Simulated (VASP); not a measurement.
TiSi: relaxation of cell and atoms with PBE

Crystal: TiSi.

```
Ti Si
1.0
     1.51587   -2.17751    0.00000
     1.51587    2.17751    0.00000
     0.00000    0.00000    4.19074
Ti Si
1 1
Direct
  0.00000 0.00000 0.00000
  0.50000 0.50000 0.50000
```

The cell was built by a generator and needn't be a form met in nature.

```json
{
 "Program": "VASP 6.6.1",
 "Task": "relaxation of cell and atoms",
 "Functional": "PBE",
 "Potentials or basis": "VASP PAW PBE potentials, release 64 (Ti_sv, Si)",
 "Cutoff": "520 eV",
 "k mesh": "8 × 8 × 5",
 "Occupations": "gaussian, width 0.15 eV",
 "Spin": "no spin polarisation",
 "Further INCAR settings": "PREC = Normal; ALGO = Fast; EDIFF = 0.0001; IBRION = 2; EDIFFG = -0.08; NSW = 24; ISIF = 3"
}
```

| Property | Result |
| --- | --- |
| Relaxed volume | 14.54 Å³/atom |
| Relaxed cell | a = 2.774 Å, b = 2.774 Å, c = 3.813 Å, α = 90.00°, β = 90.00°, γ = 97.56° |
| Space group after relaxing (to 0.05 Å) | Cmmm (No. 65) |
| Energy gained by relaxing | 164.9 meV/atom |
| Ionic steps | 14 |
| Pressure after relaxing | -0.1 GPa |
| Band gap on the k mesh | none (metal or under the smearing width) |

Stress tensor (GPa, compression positive):
```
-0.32  0.00  0.00
 0.00  0.36  0.00
 0.00  0.00 -0.41
```

The path:
```
step  energy change (eV)  largest force (eV/Å)  pressure (GPa)  volume (Å³)
   1              0.0000                0.0000            9.55        27.67
   2             -0.1219                0.0000           -5.57        31.06
   3             -0.1252                0.0000           -4.42        30.59
   4             -0.2215                0.0000           -2.31        30.33
   5             -0.2618                0.0000            0.79        29.84
   6             -0.2613                0.0000            1.04        29.74
   7             -0.2838                0.0000           -1.11        30.12
   8             -0.2842                0.0000           -1.14        30.08
   9             -0.3078                0.0000           -0.40        29.56
  10             -0.2981                0.0000            5.96        27.92
  11             -0.3256                0.0000            1.65        28.86
  12             -0.3255                0.0000            2.09        28.72
  13             -0.3216                0.0000           -2.09        29.57
  14             -0.3298                0.0000           -0.12        29.08
```

Final structure:
```
Ti Si
1.0
     1.82757   -2.08627    0.00000
     1.82757    2.08627    0.00000
     0.00000    0.00000    3.81338
Ti Si
1 1
Direct
  0.00000 0.00000 0.00000
  0.50000 0.50000 0.50000
```

Levels at points of the mesh, in eV from the Fermi level:
```
           k point  band 5  band 6  band 7  band 8  band 9  band 10  band 11  band 12
(0.00, 0.00, 0.00)  -11.83   -2.49   -1.80   -1.25    1.68     2.26     2.98     6.27
(0.50, 0.00, 0.00)   -7.71   -6.41   -2.95   -0.84    1.57     2.34     4.21     4.69
(0.50, 0.50, 0.00)   -5.79   -3.70   -1.75   -1.28   -0.91    -0.42     2.72     3.12
```

Wall time 88 s on 1 thread of Intel(R) Xeon(R) Platinum 8259CL CPU @ 2.50GHz (Skylake/Cascade Lake), with other jobs on the host, peak memory 0.14 GiB.
